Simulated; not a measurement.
The guess for BeZn₂Se₃ was proposed by analogy with related compounds (Imm2, No. 44). Its size is a guess.

```xyz
6
Lattice="-1.9250 5.7800 2.7250 1.9250 -5.7800 2.7250 1.9250 5.7800 -2.7250" Properties=species:S:1:pos:R:3 pbc="T T T"
Be    0.0000    0.0000    0.0000
Zn    0.0000    3.8533    0.0000
Zn    0.0000    7.7067    0.0000
Se    0.0000    5.7800    1.3625
Se    1.9250    3.8533   -1.3625
Se    0.0000    1.9267    1.3625
```

Theory: DFT PBE, scalar-relativistic, plane waves, PAW. Cutoff 420 eV, Gaussian smearing, Γ-centred meshes. Cell and atoms relax first on a coarse mesh, the cell is then made exact in the group found at 0.06 to 0.08 Å, and last on a converged mesh; the steps can't lower the symmetry of their start. No spin polarisation.

A guess keeps its type if space group and coordination stay and the shape of the cell changes little (axis ratios within about 15 %, angles within 6°); the volume may change.

Problem. Does it keep its structure type, or change into something else?

Solution. It keeps its type. The symmetry stays Imm2 (No. 44). The volume per atom grows by 5.4 %, from 20.2 to 21.3 Å³. The shortest distance goes from 2.36 Å (Be–Se and Zn–Se) to 2.24 Å (Be–Se). Counting neighbours within 15 % of an atom's shortest distance, the start has Be 4, Se 4, Zn 4 and the end Be 4, Se 4, Zn 4.

Formation energies are uncorrected and refer to the elements' standard structures at the same level.

Problem. At what energy does it end?

Solution. −0.724 eV/atom. It lies below the elements, which doesn't yet make it stable against other compounds or structures.

The last run used an 8×8×8 mesh for its 6-atom cell and Gaussian smearing of 0.02 eV. The reference form of Se is held partly by dispersion forces, which this level lacks. A later test with randomly moved atoms came back to the same energy, though modes that don't fit the test's cell weren't probed.

Cost: of two of the runs behind this (PBE cell relaxation; inputs of 6 atoms), the shorter needed 16 s of wall time and the longer 68 s, on one thread of AMD EPYC 9R45 (Zen 5). Launch command: `dft run input.yaml --threads 1 --pin off --max-ram 2560MiB --backend cpu --events-out ev --progress --plain --runs-dir out`. The hosts were shared, so the times are rough. The program was a development build.
